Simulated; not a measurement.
Relaxation path: TiTeSe (1T layer)

DFT, PBE, PAW with the program's default frozen-core files, scalar-relativistic; a Γ-centred 12×12×1 k mesh, Fermi–Dirac smearing of 0.03 eV, no spin polarisation. The run relaxes the plane's vectors and the atoms.

Command: `dft run input.yaml --threads 1 --pin off --max-ram 3584MiB --backend cpu --events-out ev --progress --plain --runs-dir out` It took 2.6 min on 1 thread of Arm Neoverse V1 (shared host), peak memory 0.65 GiB.

```yaml
crystal:
  lattice:
    - [4.0528, 0.0, 0.0]
    - [-2.0264, 3.5098277565, 0.0]
    - [0.0, 0.0, 22.0]
  atoms:
    - { symbol: Ti, position: [0.0, 0.0, 0.5] }
    - { symbol: Se, position: [0.3333333333, 0.6666666667, 0.5812727273] }
    - { symbol: Te, position: [0.6666666667, 0.3333333333, 0.4187272727] }
  periodic: [true, true, false]
kpoints:
  mp_grid: { grid: [12, 12, 1] }
scf:
  occupations: { method: fermi_dirac, width: 0.03 }
hamiltonian:
  xc: pbe
  pseudopotentials: { kind: paw }
output:
  forces: true
  stress: true
relax:
  f_tol: 0.01
  max_steps: 60
  cell: {}
```

The program lengthens the vector along the normal, which doesn't repeat.

Each step lists its free energy a cell above the last geometry, the cell vectors (Å), and Cartesian positions (Å) with forces (eV/Å).

The first step:

```
step 1  dF = 1311.29 meV
  cell 4.0528 0.0000 0.0000  -2.0264 3.5098 0.0000  0.0000 0.0000 30.9520
  Ti 0.0000 0.0000 11.0000   0.0000 0.0000 1.2502
  Se 0.0000 2.3399 12.7880   0.0000 0.0000 -2.4248
  Te 2.0264 1.1699 9.2120   0.0000 0.0000 1.1745
```

Spin–orbit coupling is left out, which matters for the heavy atoms. Where bands touch without spin–orbit coupling, it can open a gap.

Q: Where does the relaxation end, and by which steps?

A: After 8 geometries, with a shortest distance of 2.540 Å. The further steps:
```
step 2  dF = 613.00 meV
  cell 4.0115 0.0000 0.0000  -2.0057 3.4740 0.0000  0.0000 0.0000 30.9520
  Ti 0.0000 0.0000 11.0732   0.0000 0.0000 0.9343
  Se 0.0000 2.3160 12.5920   0.0000 0.0000 -1.4400
  Te 2.0057 1.1580 9.3348   0.0000 0.0000 0.5056
step 3  dF = 184.29 meV
  cell 3.8884 0.0000 0.0000  -1.9442 3.3675 0.0000  0.0000 0.0000 30.9520
  Ti 0.0000 0.0000 11.1887   0.0000 0.0000 -0.3011
  Se 0.0000 2.2450 12.3970   0.0000 0.0000 0.3747
  Te 1.9442 1.1225 9.4142   0.0000 0.0000 -0.0736
step 4  dF = 62.21 meV
  cell 3.7729 0.0000 0.0000  -1.8864 3.2674 0.0000  0.0000 0.0000 30.9520
  Ti 0.0000 0.0000 11.1865   0.0000 0.0000 -0.5117
  Se 0.0000 2.1783 12.4666   0.0000 0.0000 0.3802
  Te 1.8864 1.0891 9.3469   0.0000 0.0000 0.1315
step 5  dF = 5.47 meV
  cell 3.6293 0.0000 0.0000  -1.8146 3.1431 0.0000  0.0000 0.0000 30.9520
  Ti 0.0000 0.0000 11.1312   0.0000 0.0000 0.2460
  Se 0.0000 2.0954 12.5947   0.0000 0.0000 -0.2497
  Te 1.8146 1.0477 9.2741   0.0000 0.0000 0.0037
step 6  dF = 0.48 meV
  cell 3.6538 0.0000 0.0000  -1.8269 3.1643 0.0000  0.0000 0.0000 30.9520
  Ti 0.0000 0.0000 11.1485   0.0000 0.0000 -0.0534
  Se 0.0000 2.1095 12.5561   0.0000 0.0000 0.0718
  Te 1.8269 1.0548 9.2954   0.0000 0.0000 -0.0186
step 7  dF = 0.01 meV
  cell 3.6488 0.0000 0.0000  -1.8244 3.1599 0.0000  0.0000 0.0000 30.9520
  Ti 0.0000 0.0000 11.1449   0.0000 0.0000 0.0071
  Se 0.0000 2.1066 12.5663   0.0000 0.0000 -0.0127
  Te 1.8244 1.0533 9.2888   0.0000 0.0000 0.0058
step 8  dF = 0.00 meV
  cell 3.6485 0.0000 0.0000  -1.8243 3.1597 0.0000  0.0000 0.0000 30.9520
  Ti 0.0000 0.0000 11.1452   0.0000 0.0000 0.0011
  Se 0.0000 2.1065 12.5653   0.0000 0.0000 -0.0014
  Te 1.8243 1.0532 9.2895   0.0000 0.0000 0.0003
step 9  dF = 1.66 meV  (same geometry on a basis chosen anew; earlier energies don't compare to the last digit)
  cell 3.6485 0.0000 0.0000  -1.8243 3.1597 0.0000  0.0000 0.0000 30.9520
  Ti 0.0000 0.0000 11.1452   0.0000 0.0000 0.0013
  Se 0.0000 2.1065 12.5653   0.0000 0.0000 -0.0009
  Te 1.8243 1.0532 9.2895   0.0000 0.0000 -0.0003
```
